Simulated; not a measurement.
Computed with an electronic-structure code, DFT PBE, scalar-relativistic, plane waves, PAW. Plane waves to 420 eV, an 8×8×2 mesh through Γ for the 12-atom cell and 0.02 eV Gaussian smearing; no spin polarisation.

Formation energies are uncorrected and refer to the elements' standard structures at the same level (O₂ as a molecule). The references include grey tin.

Question: Find a candidate tetragonal semiconductor with formula Sn2GeO3, with a gap near 0.8 eV, a formation energy near −1.18 eV/atom and a density near 5.6 g/cm³, in a cell of 12 atoms. Its symmetry should be P4/nmm (No. 129).

Answer: Sn2GeO3, space group P4/nmm (No. 129). Sn on its first site is surrounded by 4 O at 2.24 Å; around Sn on its second site lie 4 O at 2.24 Å; around Ge lie 4 O at 2.13 Å; O on a site of symmetry 2mm is surrounded by 2 Ge at 2.13 Å, 2 Sn at 2.24 Å and 4 O at 2.68 Å; 1 more site not described.

Space group P4/nmm:1 (No. 129). a = 3.792 Å, b = 3.792 Å, c = 14.703 Å, α = 90.00°, β = 90.00°, γ = 90.00°
| atom | site | symmetry | x | y | z |
| --- | --- | --- | --- | --- | --- |
| Sn | 2c | 4mm | 0.0000 | 0.5000 | 0.0808 |
| Sn | 2c | 4mm | 0.0000 | 0.5000 | 0.4077 |
| Ge | 2c | 4mm | 0.0000 | 0.5000 | 0.7395 |
| O | 4f | 2mm. | 0.0000 | 0.0000 | 0.6728 |
| O | 2a | -4m2 | 0.0000 | 0.0000 | 0.0000 |

The volume per atom is 17.6 Å³ and the density is 5.6 g/cm³. The energy over the elements is −1.177 eV/atom and the gap on the 8×8×2 mesh of the 12-atom cell is 0.84 eV.

It was reached by relaxing an invented guess, and it needn't be the stable form of this composition. The answer needn't be unique; the calculation gave this one.

No dispersion correction is applied, so the spacing and binding between layers, chains or molecules are poorly described. Kohn–Sham gaps at this level usually fall short of measured ones. A later test with randomly moved atoms ended 4 meV/atom lower, in Pmn2_1 at a loose tolerance, which is no clear verdict on its stability.

Wall-clock times with 12 atoms in the input, where recorded: PBE single point, 16 s; PBE cell relaxation (2 runs), 70 s to 3.4 min each. They ran on one thread of Intel Xeon at 2.7 GHz. Launch command: `dft run input.yaml --threads 1 --pin off --max-ram 2560MiB --backend cpu --events-out ev --progress --plain --runs-dir out`. Each time covers all that its run computed. The hosts were shared, so the times are rough. The program was a development build.
